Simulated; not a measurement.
Input and steps of a relaxation of cell and atoms on TiSn3O8 on the sites of tetragonal HfO2 (relaxed group Pmm2) (PBE). The starting cell was estimated from covalent radii.

```yaml
crystal:
  lattice:
    - [3.25963089, 0.0, 0.0]
    - [0.0, 6.51926178, 0.0]
    - [0.0, 0.0, 4.73813012]
  atoms:
    - { symbol: Sn, position: [0.5, 0.25, 0.5] }
    - { symbol: Sn, position: [0.0, 0.0, 0.0] }
    - { symbol: O, position: [0.5, 0.0, 0.30279212] }
    - { symbol: O, position: [0.0, 0.25, 0.19720788] }
    - { symbol: O, position: [0.0, 0.25, 0.69720788] }
    - { symbol: O, position: [0.5, 0.0, 0.80279212] }
    - { symbol: Sn, position: [0.5, 0.75, 0.5] }
    - { symbol: Ti, position: [0.0, 0.5, 0.0] }
    - { symbol: O, position: [0.5, 0.5, 0.30279212] }
    - { symbol: O, position: [0.0, 0.75, 0.19720788] }
    - { symbol: O, position: [0.0, 0.75, 0.69720788] }
    - { symbol: O, position: [0.5, 0.5, 0.80279212] }
kpoints:
  mp_grid: { grid: [8, 4, 6] }
hamiltonian:
  xc: pbe
scf:
  occupations: { method: fermi_dirac, width: 0.02 }
relax:
  f_tol: 0.005
  cell: {}
```

Of the 33 recorded frames of the trajectory, 13 are shown, each with fractional positions and then forces in eV/Å along x, y and z. Some frames, the last among them, repeat a geometry solved again on a basis re-selected at its cell; pressure is positive in compression.

Step 1: energy 0.0 meV/atom from step 1, largest force component 2.640 eV/Å, pressure +105.19 GPa; a = 3.260 Å, b = 6.519 Å, c = 4.738 Å, α = 90.00°, β = 90.00°, γ = 90.00°
```
Sn 0.5000 0.2500 0.5000     0.000   0.307  -0.016
Sn 0.0000 0.0000 0.0000     0.000   0.000  -0.177
O  0.5000 0.0000 0.3028     0.000   0.000  -1.432
O  0.0000 0.2500 0.1972     0.000   2.528  -0.226
O  0.0000 0.2500 0.6972     0.000   0.906   2.068
O  0.5000 0.0000 0.8028     0.000   0.000  -1.411
Sn 0.5000 0.7500 0.5000     0.000  -0.307  -0.016
Ti 0.0000 0.5000 0.0000     0.000   0.000   0.099
O  0.5000 0.5000 0.3028     0.000   0.000  -2.640
O  0.0000 0.7500 0.1972     0.000  -2.528  -0.226
O  0.0000 0.7500 0.6972     0.000  -0.906   2.068
O  0.5000 0.5000 0.8028     0.000   0.000   1.908
```

Step 2: energy -529.8 meV/atom from step 1, largest force component 0.880 eV/Å, pressure +37.05 GPa; a = 3.405 Å, b = 6.815 Å, c = 4.969 Å, α = 90.00°, β = 90.00°, γ = 90.00°
```
Sn 0.5000 0.2518 0.5000     0.000   0.213  -0.012
Sn 0.0000 0.0000 0.9998     0.000   0.000   0.202
O  0.5000 0.0000 0.3034     0.000   0.000  -0.482
O  0.0000 0.2549 0.1917     0.000   0.762  -0.251
O  0.0000 0.2535 0.6996     0.000   0.457   0.471
O  0.5000 0.0000 0.8020     0.000   0.000  -0.523
Sn 0.5000 0.7482 0.5000     0.000  -0.213  -0.012
Ti 0.0000 0.5000 0.0001     0.000   0.000  -0.020
O  0.5000 0.5000 0.2978     0.000   0.000  -0.473
O  0.0000 0.7451 0.1917     0.000  -0.762  -0.251
O  0.0000 0.7465 0.6996     0.000  -0.457   0.471
O  0.5000 0.5000 0.8144     0.000   0.000   0.880
```

Step 3: energy -649.7 meV/atom from step 1, largest force component 0.761 eV/Å, pressure +9.03 GPa; a = 3.479 Å, b = 6.977 Å, c = 5.173 Å, α = 90.00°, β = 90.00°, γ = 90.00°
```
Sn 0.5000 0.2527 0.4998     0.000   0.064   0.012
Sn 0.0000 0.0000 0.9990     0.000   0.000   0.261
O  0.5000 0.0000 0.3037     0.000   0.000  -0.034
O  0.0000 0.2567 0.1865     0.000   0.251  -0.346
O  0.0000 0.2576 0.6986     0.000   0.208  -0.118
O  0.5000 0.0000 0.8005     0.000   0.000  -0.047
Sn 0.5000 0.7473 0.4998     0.000  -0.064   0.012
Ti 0.0000 0.5000 0.0019     0.000   0.000  -0.183
O  0.5000 0.5000 0.3006     0.000   0.000   0.147
O  0.0000 0.7433 0.1865     0.000  -0.251  -0.346
O  0.0000 0.7424 0.6986     0.000  -0.208  -0.118
O  0.5000 0.5000 0.8246     0.000   0.000   0.761
```

Step 4: energy -658.1 meV/atom from step 1, largest force component 0.878 eV/Å, pressure -0.73 GPa; a = 3.496 Å, b = 7.074 Å, c = 5.373 Å, α = 90.00°, β = 90.00°, γ = 90.00°
```
Sn 0.5000 0.2516 0.4982     0.000   0.226   0.019
Sn 0.0000 0.0000 0.0032     0.000   0.000   0.082
O  0.5000 0.0000 0.3095     0.000   0.000  -0.005
O  0.0000 0.2612 0.1630     0.000  -0.707   0.475
O  0.0000 0.2692 0.6840     0.000  -0.218  -0.093
O  0.5000 0.0000 0.8066     0.000   0.000  -0.165
Sn 0.5000 0.7484 0.4982     0.000  -0.226   0.019
Ti 0.0000 0.5000 0.0000     0.000   0.000   0.097
O  0.5000 0.5000 0.3234     0.000   0.000   0.068
O  0.0000 0.7388 0.1630     0.000   0.707   0.475
O  0.0000 0.7308 0.6840     0.000   0.218  -0.093
O  0.5000 0.5000 0.8668     0.000   0.000  -0.878
```

Step 5: energy -667.2 meV/atom from step 1, largest force component 0.066 eV/Å, pressure -0.13 GPa; a = 3.509 Å, b = 7.085 Å, c = 5.277 Å, α = 90.00°, β = 90.00°, γ = 90.00°
```
Sn 0.5000 0.2524 0.4986     0.000   0.016   0.010
Sn 0.0000 0.0000 0.0021     0.000   0.000   0.066
O  0.5000 0.0000 0.3087     0.000   0.000  -0.065
O  0.0000 0.2582 0.1731     0.000  -0.033   0.040
O  0.0000 0.2635 0.6882     0.000   0.010   0.000
O  0.5000 0.0000 0.8043     0.000   0.000  -0.024
Sn 0.5000 0.7476 0.4986     0.000  -0.016   0.010
Ti 0.0000 0.5000 0.0010     0.000   0.000  -0.004
O  0.5000 0.5000 0.3161     0.000   0.000  -0.050
O  0.0000 0.7418 0.1731     0.000   0.033   0.040
O  0.0000 0.7365 0.6882     0.000  -0.010   0.000
O  0.5000 0.5000 0.8481     0.000   0.000  -0.023
```

Step 6: energy -667.5 meV/atom from step 1, largest force component 0.044 eV/Å, pressure -0.15 GPa; a = 3.500 Å, b = 7.074 Å, c = 5.302 Å, α = 90.00°, β = 90.00°, γ = 90.00°
```
Sn 0.5000 0.2528 0.4986     0.000  -0.042  -0.002
Sn 0.0000 0.0000 0.0038     0.000   0.000  -0.044
O  0.5000 0.0000 0.3088     0.000   0.000  -0.005
O  0.0000 0.2580 0.1734     0.000   0.024  -0.003
O  0.0000 0.2641 0.6877     0.000   0.019   0.014
O  0.5000 0.0000 0.8043     0.000   0.000   0.032
Sn 0.5000 0.7472 0.4986     0.000   0.042  -0.002
Ti 0.0000 0.5000 0.0012     0.000   0.000  -0.029
O  0.5000 0.5000 0.3147     0.000   0.000  -0.005
O  0.0000 0.7420 0.1734     0.000  -0.024  -0.003
O  0.0000 0.7359 0.6877     0.000  -0.019   0.014
O  0.5000 0.5000 0.8477     0.000   0.000   0.033
```

Step 27: energy -742.1 meV/atom from step 1, largest force component 0.008 eV/Å, pressure +0.02 GPa; a = 3.346 Å, b = 7.512 Å, c = 5.570 Å, α = 90.00°, β = 90.00°, γ = 90.00°
```
Sn 0.5000 0.2521 0.4728     0.000   0.005   0.003
Sn 0.0000 0.0000 0.0175     0.000   0.000  -0.005
O  0.5000 0.0000 0.3142     0.000   0.000  -0.003
O  0.0000 0.2570 0.1700     0.000  -0.001   0.001
O  0.0000 0.2611 0.6711     0.000  -0.001  -0.008
O  0.5000 0.0000 0.8201     0.000   0.000   0.005
Sn 0.5000 0.7479 0.4728     0.000  -0.005   0.003
Ti 0.0000 0.5000 0.0231     0.000   0.000   0.007
O  0.5000 0.5000 0.3241     0.000   0.000   0.001
O  0.0000 0.7430 0.1700     0.000   0.001   0.001
O  0.0000 0.7389 0.6711     0.000   0.001  -0.008
O  0.5000 0.5000 0.8733     0.000   0.000   0.003
```

Step 28: energy -742.0 meV/atom from step 1, largest force component 0.006 eV/Å, pressure 0.00 GPa; a = 3.342 Å, b = 7.523 Å, c = 5.578 Å, α = 90.00°, β = 90.00°, γ = 90.00°
```
Sn 0.5000 0.2521 0.4721     0.000  -0.004   0.002
Sn 0.0000 0.0000 0.0179     0.000   0.000  -0.003
O  0.5000 0.0000 0.3141     0.000   0.000   0.000
O  0.0000 0.2570 0.1700     0.000   0.006  -0.001
O  0.0000 0.2608 0.6703     0.000   0.001   0.000
O  0.5000 0.0000 0.8207     0.000   0.000   0.000
Sn 0.5000 0.7479 0.4721     0.000   0.004   0.002
Ti 0.0000 0.5000 0.0242     0.000   0.000  -0.001
O  0.5000 0.5000 0.3243     0.000   0.000  -0.001
O  0.0000 0.7430 0.1700     0.000  -0.006  -0.001
O  0.0000 0.7392 0.6703     0.000  -0.001   0.000
O  0.5000 0.5000 0.8741     0.000   0.000   0.002
```

Step 29: energy -742.0 meV/atom from step 1, largest force component 0.004 eV/Å, pressure +0.01 GPa; a = 3.342 Å, b = 7.523 Å, c = 5.578 Å, α = 90.00°, β = 90.00°, γ = 90.00°
```
Sn 0.5000 0.2521 0.4720     0.000   0.004   0.001
Sn 0.0000 0.0000 0.0179     0.000   0.000  -0.003
O  0.5000 0.0000 0.3140     0.000   0.000   0.003
O  0.0000 0.2570 0.1699     0.000  -0.003   0.001
O  0.0000 0.2608 0.6702     0.000  -0.002   0.000
O  0.5000 0.0000 0.8207     0.000   0.000   0.001
Sn 0.5000 0.7479 0.4720     0.000  -0.004   0.001
Ti 0.0000 0.5000 0.0243     0.000   0.000   0.001
O  0.5000 0.5000 0.3245     0.000   0.000  -0.002
O  0.0000 0.7430 0.1699     0.000   0.003   0.001
O  0.0000 0.7392 0.6702     0.000   0.002   0.000
O  0.5000 0.5000 0.8743     0.000   0.000  -0.003
```

Step 30: energy -742.4 meV/atom from step 1, largest force component 0.004 eV/Å, pressure +0.02 GPa; a = 3.342 Å, b = 7.523 Å, c = 5.578 Å, α = 90.00°, β = 90.00°, γ = 90.00°
```
Sn 0.5000 0.2521 0.4720     0.000   0.004   0.001
Sn 0.0000 0.0000 0.0179     0.000   0.000  -0.003
O  0.5000 0.0000 0.3140     0.000   0.000   0.002
O  0.0000 0.2570 0.1699     0.000  -0.002   0.001
O  0.0000 0.2608 0.6702     0.000  -0.002  -0.001
O  0.5000 0.0000 0.8207     0.000   0.000   0.002
Sn 0.5000 0.7479 0.4720     0.000  -0.004   0.001
Ti 0.0000 0.5000 0.0243     0.000   0.000   0.001
O  0.5000 0.5000 0.3245     0.000   0.000  -0.003
O  0.0000 0.7430 0.1699     0.000   0.002   0.001
O  0.0000 0.7392 0.6702     0.000   0.002  -0.001
O  0.5000 0.5000 0.8743     0.000   0.000  -0.003
```

Step 31: energy -742.3 meV/atom from step 1, largest force component 0.011 eV/Å, pressure -0.01 GPa; a = 3.336 Å, b = 7.537 Å, c = 5.589 Å, α = 90.00°, β = 90.00°, γ = 90.00°
```
Sn 0.5000 0.2521 0.4712     0.000   0.007   0.002
Sn 0.0000 0.0000 0.0186     0.000   0.000  -0.003
O  0.5000 0.0000 0.3143     0.000   0.000  -0.011
O  0.0000 0.2571 0.1699     0.000  -0.005   0.003
O  0.0000 0.2604 0.6695     0.000   0.002  -0.005
O  0.5000 0.0000 0.8215     0.000   0.000   0.008
Sn 0.5000 0.7479 0.4712     0.000  -0.007   0.002
Ti 0.0000 0.5000 0.0253     0.000   0.000  -0.002
O  0.5000 0.5000 0.3244     0.000   0.000   0.004
O  0.0000 0.7429 0.1699     0.000   0.005   0.003
O  0.0000 0.7396 0.6695     0.000  -0.002  -0.005
O  0.5000 0.5000 0.8749     0.000   0.000   0.005
```

Step 32: energy -742.3 meV/atom from step 1, largest force component 0.001 eV/Å, pressure 0.00 GPa; a = 3.336 Å, b = 7.537 Å, c = 5.588 Å, α = 90.00°, β = 90.00°, γ = 90.00°
```
Sn 0.5000 0.2521 0.4711     0.000   0.000   0.000
Sn 0.0000 0.0000 0.0186     0.000   0.000   0.000
O  0.5000 0.0000 0.3142     0.000   0.000   0.000
O  0.0000 0.2570 0.1699     0.000   0.000   0.000
O  0.0000 0.2605 0.6694     0.000   0.000   0.000
O  0.5000 0.0000 0.8215     0.000   0.000  -0.001
Sn 0.5000 0.7479 0.4711     0.000   0.000   0.000
Ti 0.0000 0.5000 0.0253     0.000   0.000   0.001
O  0.5000 0.5000 0.3245     0.000   0.000   0.000
O  0.0000 0.7430 0.1699     0.000   0.000   0.000
O  0.0000 0.7395 0.6694     0.000   0.000   0.000
O  0.5000 0.5000 0.8750     0.000   0.000  -0.001
```

Step 33: energy -742.4 meV/atom from step 1, largest force component 0.001 eV/Å, pressure 0.00 GPa; a = 3.336 Å, b = 7.537 Å, c = 5.588 Å, α = 90.00°, β = 90.00°, γ = 90.00°
```
Sn 0.5000 0.2521 0.4711     0.000   0.000   0.000
Sn 0.0000 0.0000 0.0186     0.000   0.000   0.000
O  0.5000 0.0000 0.3142     0.000   0.000  -0.001
O  0.0000 0.2570 0.1699     0.000   0.000   0.000
O  0.0000 0.2605 0.6694     0.000   0.000   0.000
O  0.5000 0.0000 0.8215     0.000   0.000   0.000
Sn 0.5000 0.7479 0.4711     0.000   0.000   0.000
Ti 0.0000 0.5000 0.0253     0.000   0.000   0.001
O  0.5000 0.5000 0.3245     0.000   0.000   0.000
O  0.0000 0.7430 0.1699     0.000   0.000   0.000
O  0.0000 0.7395 0.6694     0.000   0.000   0.000
O  0.5000 0.5000 0.8750     0.000   0.000  -0.001
```

The walk took 28 steps, besides SCFs solved again on a fresh basis, and changed the volume by +39.5 %. The last SCF, on a fresh basis, lies 742 meV an atom below the first. Final cell: space group Pmm2 (No. 25), orthorhombic; a = 3.336 Å, b = 7.537 Å, c = 5.588 Å in the conventional setting, 11.71 Å³ an atom. Around Sn lie 6 O at 2.00–2.37 Å; around Sn lie 6 O at 2.00–2.35 Å; around O lie 4 Sn at 2.09–2.35 Å; around O lie 1 Ti at 2.00 Å and 3 Sn at 2.11–2.37 Å; around O lie 2 Sn at 2.00 Å; around Ti lie 6 O at 1.87–2.36 Å; around O lie 2 Sn at 2.04 Å and 2 Ti at 2.36 Å (further sites aren't listed).

Wall time 110 s on 1 × NVIDIA H100 80GB HBM3 with 2 threads of AMD EPYC 7R13 Processor (Zen 3), with other jobs on the host; peak host memory 1.3 GiB.

The cell comes from a prototype generator: it can be a known phase or a hypothetical one. Spin polarisation is off.
